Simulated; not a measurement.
Input

```yaml
crystal:
  lattice:
    - [-1.7578552318, 2.1402399748, 1.5695508273]
    - [2.1402399748, -1.7578552318, 1.5695508273]
    - [3.5676580693, 3.5676580693, -0.8692124702]
  atoms:
    - { symbol: Zr, position: [0.042023322, 0.957976678, 1.0] }
    - { symbol: Zr, position: [0.707976678, 0.292023322, 0.5] }
hamiltonian:
  xc: pbesol
  pseudopotentials:
    kind: paw
    paw:
      Zr: "pseudopotentials/Zr.paw"
basis:
  ecutwfc: 420
  fft_grid_basis: typed
kpoints:
  mp_grid: { grid: [19, 19, 10], shift: [0, 0, 0] }
magnetization:
  spin_polarized: false
scf:
  occupations: { method: fermi_dirac, width: 0.1 }
output:
  write_density: true
  write_potential: true
  elf: true
  volumetric_format: npy
```

and its output:

```
Warning: 4 symmetry operations that the atoms keep within the bar at which the run's group was sought (crystal.symmetry.tolerance 1.0e-5, or twice it) were not taken beside the 4 unitary ones that the detection took (of a slab, those that keep its plane). If the more symmetric cell is meant, write the vectors of crystal.lattice to more decimals, or, with the positions in fractional coordinates, give it by lengths and angles (which lays the cell in the standard orientation, to which the deck's other Cartesian keys then refer), with the lengths that are meant to be equal typed equal, the angles likewise, and each angle that the symmetry fixes typed at its exact value (of a frozen-density pass: in the run whose state it reads). The detection then takes those 4 too, where the atoms keep them as a group. The lattice (crystal.lattice as typed, or as saved on a frozen-density pass laid at its state's geometry) misses each of them by more than the tolerance, the farthest off changing a squared length by the fraction 1.4e-5. The run does not impose them: its cell is that one, or, where this deck is also told that its lattice was moved onto its group, that cell laid onto the operations that were taken. If the cell is strained on purpose, what lies past the tolerance is rightly left out.
Warning: the record states the generating functional pbe (its physics header spells it `PBE`), which answers neither for hamiltonian.xc's functional nor for the pbesol family's — results may be inconsistent (PPs are generated against a specific XC)
Engine: dft, x86_64-unknown-linux-gnu
Pseudopotentials: kind: paw
Pseudopotential: Zr, paw, valence charge 12, recommended cutoff 420 eV (normal) 
Functional definition: PBEsol
  exchange = pbesol_x
  correlation = pbesol_c
Crystal: 2 atoms, lattice volume = 44.951 Å³
Basis set: ecut = 420 eV, 881 PW (Γ)
Bands: 16, of which v1, the nominal top of the filled ones, is band 12 counted from 1 (11 counted from 0)
Symmetry: 4 space group operations
k-points: 960 of 3610
Non-local potential: Zr, projectors of the file, l = 0: 3, l = 1: 2, l = 2: 2, l = 3: 2
PAW form: soft (Blöchl's): semilocal exchange-correlation on the pseudo side does not see the compensation charge
PAW frozen core: Zr, regenerated for the run's functional, and the local potential with it (the file was generated under x = pbe(κ = 0.804, μ = 0.2195149727645171), c = pbe(β = 0.06672455060314922))
PAW one-centre angular grid: Zr, 590 points (default); XC on 64 Gauss nodes
Initial density: superposition of atomic densities (neutral atoms: chi_scale 0, normalization atom), corrected by the library's trained network
Initial wavefunctions: pseudopotential atomic-orbital guess
Functional: x = pbesol(κ = 0.804, μ = 0.12345679012345678), c = pbesol(β = 0.046)
SCF iter   1: F=—  HF=-8257.306153 eV  |F-HF|=—  |Δ(HF+E_count)|=         —  Δρ=3.22e-3  dr2=1.76e-3  ethr=1.77e-3  ⟨swp⟩=4.8  Hψ=65238  notcnv=0
SCF iter   2: F=—  HF=-8257.305140 eV  |F-HF|=—  |Δ(HF+E_count)|=   1.01e-3  Δρ=1.87e-3  dr2=5.60e-4  ethr=7.31e-6  ⟨swp⟩=2.7  Hψ=33194  notcnv=0
SCF iter   3: F=—  HF=-8257.305271 eV  |F-HF|=—  |Δ(HF+E_count)|=   1.31e-4  Δρ=1.98e-4  dr2=1.49e-5  ethr=2.33e-6  ⟨swp⟩=2.3  Hψ=19210  notcnv=0
SCF iter   4: F=—  HF=-8257.305268 eV  |F-HF|=—  |Δ(HF+E_count)|=   2.74e-6  Δρ=8.25e-5  dr2=1.97e-6  ethr=6.21e-8  ⟨swp⟩=2.8  Hψ=26431  notcnv=0
iter 5 did not close the SCF: its close was put off for the readings that it lacked (scf_convergence_deferred on its scf_iter line)
SCF iter   5: F=-8257.305268 eV  HF=-8257.305268 eV  |F-HF|=1.65e-8  |Δ(HF+E_count)|=   4.29e-7  Δρ=1.16e-5  dr2=4.52e-8  ethr=8.23e-9  ⟨swp⟩=2.0  Hψ=24894  notcnv=0
SCF iter   6: F=-8257.305268 eV  HF=-8257.305268 eV  |F-HF|=1.86e-9  |Δ(HF+E_count)|=   1.10e-8  Δρ=3.57e-6  dr2=3.27e-9  ethr=1.88e-10  ⟨swp⟩=1.0  Hψ=46087  notcnv=0
SCF 1 converged in 6 iterations: F = -8257.305268 eV  dr2 = 3.27e-9
SCF converged after 6 iterations
Free energy (F): -8257.305268 eV
Harris-Foulkes:  -8257.305268 eV  (|F-HF|=1.86e-9)
Internal energy: -8257.236146 eV  (E = F + TS)
E sigma→0 (E₀):  -8257.270707 eV
Entropy (-TS):   -0.069122 eV (-34.561 meV/atom)
Fermi energy:    14.420391 eV
--- Per-component energies (eV) ---
  E_band       = -180.727377
  E_kinetic    = 666.857324
  E_local      = -1223.445182  (includes V_loc(G=0)·N_el)
  E_nonlocal   = 164.781401
  E_hartree    = 377.815092
  E_xc         = -320.936681
  E_vxc        = -380.720850  (∫ρ·V_xc dr)
  E_paw        = -5800.624551  (= ΣΔE_a)
  E_vpaw       = -163.828885  (= ΣTr[D̂ρ^β])
  E_aug_tail   = 0.000048  (compensation charges beyond the density's cutoff)
  E_ewald      = -2122.015039
  E_core_change = 0.331441  (= ΣΔE_core)
  E_smearing   = -0.069122  (= −TS)
  E_closure    = 0.000000  (closes the sum)
  Σ components = -8257.305268   (vs F -8257.305268, Δ=0.00e0)
--- Band table (eV; the first three rows and the last of 960) ---
  k-point 0: bands = ["-34.1998", "-34.0251", "-12.8113", "-11.8369", "-11.8343", "-11.6928", "-11.6842", "-11.6842", "8.7250", "11.3126", "15.3206", "15.3391", "15.3956", "15.7004", "16.0336", "16.0395"]
  k-point 1: bands = ["-34.1956", "-34.0294", "-12.7858", "-11.8332", "-11.8307", "-11.7224", "-11.6880", "-11.6879", "8.8116", "11.3107", "15.2760", "15.2937", "15.3291", "15.5342", "15.9692", "15.9750"]
  k-point 2: bands = ["-34.1834", "-34.0421", "-12.7113", "-11.8225", "-11.8201", "-11.8074", "-11.6989", "-11.6986", "9.0637", "11.2837", "15.1344", "15.1453", "15.1930", "15.2088", "15.8038", "15.8094"]
  k-point 959: bands = ["-34.0105", "-34.0105", "-12.7089", "-12.7089", "-11.9710", "-11.9710", "-11.9451", "-11.9451", "11.4776", "11.4776", "13.3068", "13.3068", "16.2007", "16.2007", "16.7599", "16.7599"]
```

Command:

```sh
dft run input.yaml --threads 2 --pin off --max-ram 5120MiB --backend cpu --events-out ev --progress --plain --runs-dir out
```

On 2 threads of AMD EPYC 7R43 64-Core Processor (Zen 3) (shared host) this took about 39 s of wall time and 74 s of CPU time.
